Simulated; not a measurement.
The calculation used DFT PBE, scalar-relativistic, plane waves, PAW. All cells share a 420 eV cutoff and Γ-centred k meshes spaced at most about 0.3 Å⁻¹ (about 0.25 or finer for metals, 2π included). No spin polarisation.

All energies are static (0 K, no zero-point motion).

Question: Order these relaxed structures of Ca3SiN2 by energy, lowest first, with the energy over the lowest of them.
A.

```xyz
6
Lattice="3.9829 0.0000 0.0000 0.0000 3.9829 0.0000 0.0000 0.0000 8.0407" Properties=species:S:1:pos:R:3 pbc="T T T"
Ca    1.9915    0.0000    3.3454
Ca    0.0000    1.9915    3.3454
Ca    1.9915    1.9915    6.7528
Si    1.9915    1.9915    1.3307
N     1.9915    0.0000    0.9456
N     0.0000    1.9915    0.9456
```

B.

```xyz
6
Lattice="-2.4040 2.4040 4.6772 2.4040 -2.4040 4.6772 2.4040 2.4040 -4.6772" Properties=species:S:1:pos:R:3 pbc="T T T"
Ca    0.0000    2.4040    2.3386
Ca    2.4040    0.0000    2.3386
Ca    0.0000    0.0000    4.6772
Si    0.0000    0.0000    0.0000
N     0.0000    2.4040    0.0000
N     2.4040    0.0000    0.0000
```

C.

```xyz
6
Lattice="6.4190 0.0000 0.0000 -3.2095 5.5591 0.0000 0.0000 0.0000 3.1482" Properties=species:S:1:pos:R:3 pbc="T T T"
Ca   -1.6048    2.7795    0.0000
Ca    1.6048    2.7795    0.0000
Ca    3.2095    0.0000    0.0000
Si    0.0000    0.0000    1.5741
N     3.2095    1.8530    1.5741
N     0.0000    3.7060    1.5741
```

Answer: C (0 meV/atom), B (149 meV/atom), A (952 meV/atom). Forms: C P6/mmm; B I4/mmm; A P4mm. All come from invented guesses.

A magnetic state wasn't ruled out in cells without spin, among them P6/mmm, I4/mmm, P4mm. Cells relaxed within their symmetry can be saddle points. Some structure types and database cells were kept out of the candidates from the start, so a known form may be missing.
